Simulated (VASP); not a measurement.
Here is a VASP 6.6.1 calculation.

File INCAR:

```
PREC     = Accurate       # precision mode
ENCUT    = 520            # plane-wave cutoff, eV
EDIFF    = 1E-7           # SCF threshold, eV
ISMEAR   = 0              # smearing method
SIGMA    = 0.1            # smearing width, eV
LREAL    = False          # projectors in reciprocal space
LASPH    = True           # aspherical terms in the spheres
NELM     = 150            # most SCF steps
ALGO     = Fast           # electronic algorithm
ISIF     = 2              # what is computed and relaxed
LWAVE    = False          # write WAVECAR
LCHARG   = False          # write CHGCAR
ISPIN    = 2              # spin polarisation
MAGMOM   = 1.21 0 0 0 0 0 0 # initial moments
LORBIT   = 11             # projections on sites
LMAXMIX  = 4              # l up to which the mixer works
GGA      = PE             # functional
NBANDS   = 20             # bands
```

The input KPOINTS:

```
Automatic mesh
0
Gamma
  12 12 12
```

The input POSCAR:

```
CoH6
1.0
   -2.2144492968      2.2144492968      2.2144492968
    2.2144492968     -2.2144492968      2.2144492968
    2.2144492968      2.2144492968     -2.2144492968
Co H
1 6
Direct
    0.0000000000      0.0000000000      0.0000000000
    0.0000000000      0.4033838807      0.4033838807
    0.0000000000      0.5966161193      0.5966161193
    0.4033838807      0.0000000000      0.4033838807
    0.5966161193      0.0000000000      0.5966161193
    0.4033838807      0.4033838807      0.0000000000
    0.5966161193      0.5966161193      0.0000000000
```

Potentials or basis: VASP PAW PBE potentials, release 64 (Co, H).

The run is started by

```bash
$ cat potpaw_PBE.64/Co/POTCAR potpaw_PBE.64/H/POTCAR > POTCAR
$ mpirun -np 1 vasp_std > vasp.out
```

**Question.** Predict the pressure.

**Answer.** -0.2 GPa.

**Question.** What does it give for the largest force?

**Answer.** 0.027 eV/Å.

**Question.** Predict the net moment.

**Answer.** 1.41 μB per cell.

Forces in eV/Å, atoms in the order of the input:
```
Co   0.000  0.000  0.000
H    0.027  0.000  0.000
H   -0.027  0.000  0.000
H    0.000  0.027  0.000
H    0.000 -0.027  0.000
H    0.000  0.000  0.027
H    0.000  0.000 -0.027
```

Cost: the PBE single point behind this (7 atoms in its input) needed 2 min of wall time on one MPI rank of AMD EPYC 9R14 (Zen 4). The host was shared with other jobs, which can slow a run.
